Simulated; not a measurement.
What a trial cell of BeZn3Te4 relaxes into

The calculation used an electronic-structure code, DFT PBE, scalar-relativistic, plane waves, PAW. Cutoff 420 eV, Gaussian smearing, Γ-centred meshes. Cell and atoms relax first on a coarse mesh, the cell is then made exact in the group found at 0.06 to 0.08 Å, and last on a converged mesh; the steps can't lower the symmetry of their start. No spin polarisation.

This trial cell of BeZn3Te4 was written down by chemical analogy (I-42m, No. 121). Its size is a guess.

```yaml
crystal:
  lattice:
    - [-2.97500, 2.97500, 5.95000]
    - [2.97500, -2.97500, 5.95000]
    - [2.97500, 2.97500, -5.95000]
  atoms:
    - { symbol: Be, position: [0.00000, 0.00000, 0.00000] }
    - { symbol: Zn, position: [0.25000, 0.75000, 0.50000] }
    - { symbol: Zn, position: [0.75000, 0.25000, 0.50000] }
    - { symbol: Zn, position: [0.50000, 0.50000, 0.00000] }
    - { symbol: Te, position: [0.61500, 0.61500, 0.49000] }
    - { symbol: Te, position: [0.12500, 0.12500, 0.51000] }
    - { symbol: Te, position: [0.87500, 0.38500, 0.00000] }
    - { symbol: Te, position: [0.38500, 0.87500, 0.00000] }
```

Energies over the elements count from the elements' standard structures at the same level, with no fitted energy shifts.

Problem. Which structure results?

Solution. The symmetry stays I-42m (No. 121). The volume per atom grows by 5.0 %, from 26.3 to 27.6 Å³. The shortest distance goes from 2.54 Å (Zn–Te) to 2.47 Å (Be–Te). Conventional cell: a = 6.051 Å, c = 12.077 Å. Be has 4 Te at 2.47 Å; around Zn on a site of symmetry -4 lie 4 Te at 2.66 Å; Zn on a site of symmetry -42m has 4 Te at 2.68 Å; around Te lie 1 Be at 2.47 Å and 3 Zn at 2.66–2.68 Å.

```cif
data_structure
_symmetry_space_group_name_H-M 'P 1'
_symmetry_Int_Tables_number 1
_cell_length_a 7.4005
_cell_length_b 7.4005
_cell_length_c 7.4005
_cell_angle_alpha 131.739
_cell_angle_beta 131.739
_cell_angle_gamma 70.641
_cell_volume 221.07
loop_
_atom_site_label
_atom_site_type_symbol
_atom_site_fract_x
_atom_site_fract_y
_atom_site_fract_z
_atom_site_occupancy
Be1 Be 0.00000 0.00000 0.00000 1
Zn1 Zn 0.25000 0.75000 0.50000 1
Zn2 Zn 0.75000 0.25000 0.50000 1
Zn3 Zn 0.50000 0.50000 0.00000 1
Te1 Te 0.64564 0.64564 0.52951 1
Te2 Te 0.11613 0.11613 0.47049 1
Te3 Te 0.88387 0.35436 0.00000 1
Te4 Te 0.35436 0.88387 0.00000 1
```

Problem. How does it come out in energy, and is it a metal?

Solution. The energy over the elements is −0.433 eV/atom. The gap on the 6×6×6 mesh of the 8-atom cell is 1.61 eV.

It lies below the elements, which doesn't yet make it stable against other compounds or structures.

The last run used Gaussian smearing of 0.02 eV. These runs have no spin–orbit coupling, which can matter for Te. Kohn–Sham gaps at this level usually fall short of measured ones. The missing spin–orbit coupling can work the other way here. The reference form of Te is held partly by dispersion forces, which this level lacks. A later test with randomly moved atoms came back to the same energy, though modes that don't fit the test's cell weren't probed.

Run times: of two of the runs behind this (PBE cell relaxation; inputs of 8 atoms), the shorter took 38 s of wall time and the longer 89 s, on one thread of Intel Xeon 6975P-C (Granite Rapids). Launch command: `dft run input.yaml --threads 1 --pin off --max-ram 2560MiB --backend cpu --events-out ev --progress --plain --runs-dir out`. The hosts were shared with other jobs. The program was a development build.
